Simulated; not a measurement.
## ZnPt: from a trial structure to a relaxed crystal

Computed with an electronic-structure code, DFT PBE, scalar-relativistic, plane waves, PAW. Cutoff 420 eV, Γ-centred k mesh, Gaussian smearing, no spin polarisation in the final step.

A relaxed cell is given with its space group left out.

```
Zn Pt
1.0
     3.85946    0.00000    0.00000
    -1.92973    3.34239    0.00000
     0.00000    0.00000    5.09580
Zn Pt
2 2
Direct
  0.00000 0.00000 0.00000
  0.00000 0.00000 0.50000
  0.33333 0.66667 0.25000
  0.66667 0.33333 0.75000
```

Energies over the elements count from the elements' standard structures at the same level, with no empirical corrections.

Question: What space group does it have?

Answer: P6_3/mmc (No. 194). Conventional cell: a = 3.859 Å, c = 5.096 Å. Zn has 2 Zn at 2.55 Å and 6 Pt at 2.57 Å; Pt has 6 Zn at 2.57 Å.

Question: What is its formation energy per atom?

Answer: -0.18 eV/atom.

Question: Is it a metal?

Answer: Yes, bands cross the Fermi level on the 12×12×10 mesh.

The final run used a 12×12×10 mesh on its 4-atom cell and 0.10 eV smearing. The k mesh leaves about 4 meV/atom of noise in metals. Spin–orbit coupling is left out. The cell came from a trial start, so ZnPt may not exist in this structure.

Cost: 3 runs of about 1.7 core-minutes in all, on Intel Xeon Platinum 8259CL (Skylake/Cascade Lake) (shared hosts).